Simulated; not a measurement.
## Sn2S3 — S-33 NMR of the central transition

Cell: a COD entry whose atoms were relaxed with PBE, the cell held.

Space group Pnma (No. 62); a = 8.8640, b = 3.7470, c = 14.0200 Å.

```csv
site,Wyckoff,site symmetry,x,y,z
Sn1,4c,.m.,0.1663,0.2500,0.9478
Sn5,4c,.m.,0.4902,0.7500,0.8303
S9,4c,.m.,0.2891,0.2500,0.7857
S13,4c,.m.,0.9806,0.7500,0.8919
S17,4c,.m.,0.3426,0.7500,0.0059
```

One atom of each set is listed.

The numbers come from a DFT calculation (PBEsol, plane waves and PAW, scalar-relativistic, 420 eV cutoff, Γ-centred 4×9×3 k-points, Fermi–Dirac smearing 0.02 eV).

S-33 has I = 3/2 and Q = -69.40 mb (Pyykkö 2018); at 7.05 T its Larmor frequency is ν₀ = 23.1 MHz. Only the quadrupole interaction is simulated: positions count from each site's isotropic chemical shift, and shift anisotropy, dipolar and J coupling are left out.

Task: Give C_Q, η, the quadrupolar product P_Q = |C_Q|(1 + η²/3)^½, the second-order isotropic shift and the breadth of the pattern (static powder) for each S site.

Result: 

```tsv
site	first shell	C_Q (MHz)	η	P_Q (MHz)	δ_QIS (ppm)	breadth (kHz)
S9	3 Sn at 2.52–2.66 Å	-8.70	0.07	8.71	-3561	452
S13	4 Sn at 2.60–3.12 Å	6.25	0.32	6.35	-1897	283
S17	3 Sn at 2.57–2.79 Å; also 2 Sn at 3.31 Å	9.21	0.91	10.4	-5080	877
```

δ_QIS = −(ν_Q²/30ν₀²)[I(I+1) − 3/4](1 + η²/3) × 10⁶ ppm with ν_Q = 3|C_Q|/[2I(2I−1)]; it falls as 1/B₀² in ppm, and the breadth as 1/B₀ in kHz.

With ν_Q/ν₀ up to 0.20, terms beyond second order are no longer negligible.

Without spin–orbit coupling (the program notes it for Sn) the gradients can shift by some per cent, and by up to a factor of two, as the program warns.

The run behind this (20 atoms in its input) took 43 s of wall time on 4 threads of Arm Neoverse V1. Launch command: `dft run input.yaml --threads 4 --pin off --max-ram 8192MiB --backend cpu --events-out ev --progress --plain --runs-dir out`. The host was shared, so the time is rough. The program was a development build.
